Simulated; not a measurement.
Relaxed sheet of Lu₂NF₂:

```
Lu N F
1.0
     3.34580    0.00000    0.00000
    -1.67290    2.89755    0.00000
     0.00000    0.00000   34.00000
Lu N F
2 1 2
Direct
  0.33333 0.66667 0.53786
  0.66667 0.33333 0.46214
  0.00000 0.00000 0.50000
  0.66667 0.33333 0.57522
  0.33333 0.66667 0.42478
```

The calculation used DFT PBE+D3(BJ), scalar-relativistic, plane waves, PAW. Settings: cutoff 420 eV, Γ-centred mesh 12×12×1 on the computed 5-atom cell, Gaussian smearing of 0.10 eV; no spin polarisation. No periodic images along c.

Atoms relax at each strain; gaps are the least on the k mesh and, where one was run, the band path; stress is positive in compression; a small gap beside an unstrained semimetal counts as not resolved, since a crossing can lie between the k points. Unstrained, the gap is none (metal or semimetal) and the thickness 5.115 Å.

(1) How does it respond to biaxial strain?

Spin-orbit coupling is left out, which matters for the bands of heavy elements. Spin polarisation was left out, and a magnetic state may lie lower. The sheet is a generated trial structure of the M2XT2 type, which may not exist.

Results:

(1) 
```tsv
strain (%)	ΔE (meV/cell)	σxx (N/m)	σyy (N/m)	gap	thickness (Å)
-4	200.0	8.94	8.94	none (metal or semimetal)	5.290
-2	48.1	4.14	4.14	none (metal or semimetal)	5.201
+2	45.2	-3.59	-3.59	none (metal or semimetal)	5.033
+4	173.8	-6.62	-6.62	none (metal or semimetal)	4.952
+7	500.1	-10.08	-10.08	none (metal or semimetal)	4.831
```

The stresses at ±2 % give slopes of 193 (xx) and 193 N/m (yy), which are C11 + C12 and C22 + C12 of the sheet. The energy agrees: (ΔE₊ + ΔE₋)/(ε²·A) with A = 9.69 Å² is 385 N/m, against their sum of 387 N/m.

Wall-clock times with 5 atoms in the input, where recorded: PBE+D3(BJ) relaxation (5 runs), 20 to 39 s each; PBE+D3(BJ) cell relaxation, 28 s. They ran on 4 threads of Arm Neoverse V2. Launch command: `dft run input.yaml --threads 4 --pin off --max-ram 10240MiB --backend cpu --events-out ev --progress --plain --runs-dir out`. The times give a sense of scale, and aren't a controlled comparison. The hosts were shared with other jobs. The program was a development build.
